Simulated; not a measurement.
# La3InN (antiperovskite): equation of state

An exercise on one series of results from a longer session: the logs are not shown, and one member is left open.

Computed with an electronic-structure code (DFT HSE06, scalar-relativistic, plane waves, PAW, unless a step's input says otherwise).

### Starting point

Symmetry: Pm-3m, No. 221, cubic system. The conventional cell has a = 5.138 Å, b = 5.138 Å, c = 5.138 Å, α = 90.00°, β = 90.00°, γ = 90.00°. Around La (site symmetry 4/mmm) lie 2 N at 2.57 Å. Around In (site symmetry m-3m) lie 12 La at 3.63 Å. N (site symmetry m-3m) is surrounded by 6 La at 2.57 Å.

As a file:

```xyz
5
Lattice="5.1377 0.0000 0.0000 0.0000 5.1377 0.0000 0.0000 0.0000 5.1377" Properties=species:S:1:pos:R:3 pbc="T T T"
La    0.0000    2.5688    2.5688
La    2.5688    0.0000    2.5688
La    2.5688    2.5688    0.0000
In    0.0000    0.0000    0.0000
N     2.5688    2.5688    2.5688
```

This cell comes from an earlier session at HSE06: 27.122 Å³/atom at 0.01 GPa, on a 4×4×4 mesh.

Volume factors to run: 0.980, 1.020, 0.960, 1.040.

The first run:

input.yaml reads:

```yaml
crystal:
  lattice:
    - [5.1031854953, 0.0, 0.0]
    - [0.0, 5.1031854953, 0.0]
    - [0.0, 0.0, 5.1031854953]
  atoms:
    - { symbol: La, position: [0.0, 0.5, 0.5] }
    - { symbol: La, position: [0.5, 0.0, 0.5] }
    - { symbol: La, position: [0.5, 0.5, 0.0] }
    - { symbol: In, position: [0.0, 0.0, 0.0] }
    - { symbol: "N", position: [0.5, 0.5, 0.5] }
basis:
  ecutwfc: 420
  ecutrho_ratio: 4
kpoints:
  mp_grid: { grid: [4, 4, 4] }
hamiltonian:
  xc: hse06
scf:
  occupations: { method: gaussian, width: 0.05 }
output:
  forces: true
  stress: true
  eigenvalues: true
```

Run with:

```sh
dft run input.yaml --threads 4 --pin off --max-ram 8192MiB --backend cpu --events-out ev --progress --plain --runs-dir out
```

Steps of the session up to this table: At 0.980 of the relaxed volume; Volume × 1.020; Volume × 0.960; At 1.040 of the relaxed volume.

One table of the session follows, with a row left open; its other results are not shown here.

It belongs to the step «The fit». 

```
volume (Å³/atom)  energy (meV/atom)  pressure (GPa)
          26.037               9.98            2.94
          26.580               2.57            1.43
          27.122               0.00            0.01
          27.665                  ?               ?
          28.207               8.88           -2.56
```

Q: Estimate the row for volume (Å³/atom) = 27.665 from the others.

Worked estimate for «energy (meV/atom)». A straight line through the neighbours (27.122, 0.00) and (28.207, 8.88) gives 0.00 + (8.88 − 0.00) × (27.665 − 27.122) / (28.207 − 27.122) = 4.44; a parabola fitted to 3 rows on both sides gives 2.11.

The run gave: energy (meV/atom): 2.24; pressure (GPa): -1.34. In «energy (meV/atom)» the line misses by +2.20 and the parabola by -0.13.

To keep in mind: The program warned that the SCF threshold is loose for the stress of this hybrid run. For a metal under a hybrid functional this mesh is coarse. Warnings in the runs' records: filled band counts differ across k points, stress scf threshold loose, stress exchange threshold loose.

Run times: 5 of the runs behind this (HSE06 single point; inputs of 5 atoms) took 42 s to 6 min of wall time each (median 43 s), on 4 threads of Arm Neoverse V1. The hosts were shared with other jobs. The program was a development build.
